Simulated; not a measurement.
# Ga2PN: zone-centre modes under pressure

Ga2PN, P3m1, a = 3.552 Å, c = 5.905 Å. The structure is a made-up candidate, not known to be the stable one. The program: PBE, PAW, 420 eV, Γ-centred 12×12×8 mesh on 4 atoms, Fermi-Dirac smearing 0.15 eV; no spin polarisation. Cell and atoms are relaxed at each pressure with the symmetry kept; optical modes at Γ by linear response, in cm⁻¹, matched by rank (the highest 3 distinct ones).

| P (GPa) | V (Å³/atom) | ω1 | ω2 | ω3 |
| --- | --- | --- | --- | --- |
| 0 | 16.133 | 371.1 | 382.1 | 544.6 |
| 5 | 15.418 | 390.6 | 406.9 | 570.1 |
| 15 | 14.362 | ? | ? | ? |

**Question.** Get each mode's Grüneisen parameter γ = −d ln ω/d ln V from the other rows and predict the missing frequencies.

**Answer.** ln(V/V0) = 0.0000, -0.0453, -0.1163; a line through ln(ω/ω0) of the 2 known rows gives ω1: γ = 1.131, predicted 423.3, computed 447.6; ω2: γ = 1.388, predicted 449.0, computed 448.1; ω3: γ = 1.010, predicted 612.5, computed 613.4. The worst miss is 5.4 %: γ isn't constant over this range, and modes matched by rank may have crossed. In a metal these frequencies hang on the mesh and smearing.

Spin polarisation was left out, and a magnetic state may lie lower.

Timing: 3 timed runs behind this (PBE phonon) took 2.8 to 3.3 min of wall time each, on 2 threads of Arm Neoverse V2 or Intel Xeon Platinum 8259CL (Skylake/Cascade Lake). Launch command: `dft run input.yaml --threads 2 --pin off --max-ram 6144MiB --backend cpu --events-out ev --progress --plain --runs-dir out`. The hosts were shared, so the times are rough. The program was a development build.
